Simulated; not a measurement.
SnS, 2 atoms in the cell. The structure is orthorhombic, space group Cmmm (No. 65). The conventional cell has a = 3.709 Å, b = 5.301 Å, c = 5.194 Å, α = 90.00°, β = 90.00°, γ = 90.00°. Around Sn (site symmetry mmm) lie 4 S at 3.19 Å and 4 Sn at 3.23 Å. S (site symmetry mmm) has 4 Sn at 3.19 Å and 4 S at 3.23 Å as nearest neighbours. The cell was built by a generator and needn't be a form met in nature.

- Program: an electronic-structure code
- Task: relaxation of cell and atoms
- Functional: PBEsol
- Potentials or basis: built-in PAW
- Cutoff: 420 eV (not typed: the program's choice for these potentials)
- k mesh: 9 × 9 × 5
- Occupations: fermi-dirac, width 0.05 eV
- Spin: no spin polarisation

Potentials or basis: built-in PAW.

Run with:

```console
$ dft run input.yaml --threads 2 --pin off --max-ram 5632MiB --backend cpu --events-out ev --progress --plain --runs-dir out
```

Hardware: 2 threads of Intel(R) Xeon(R) 6975P-C (Granite Rapids) (shared host).

**Question.** How long does it take, and how much memory?

**Answer.** Run time: 19 s on 2 threads of Intel(R) Xeon(R) 6975P-C (Granite Rapids), on a shared host, peak memory 0.43 GiB. Counts: scf iterations 115, plane waves 829, k points 75, bands 14, ion steps 19.
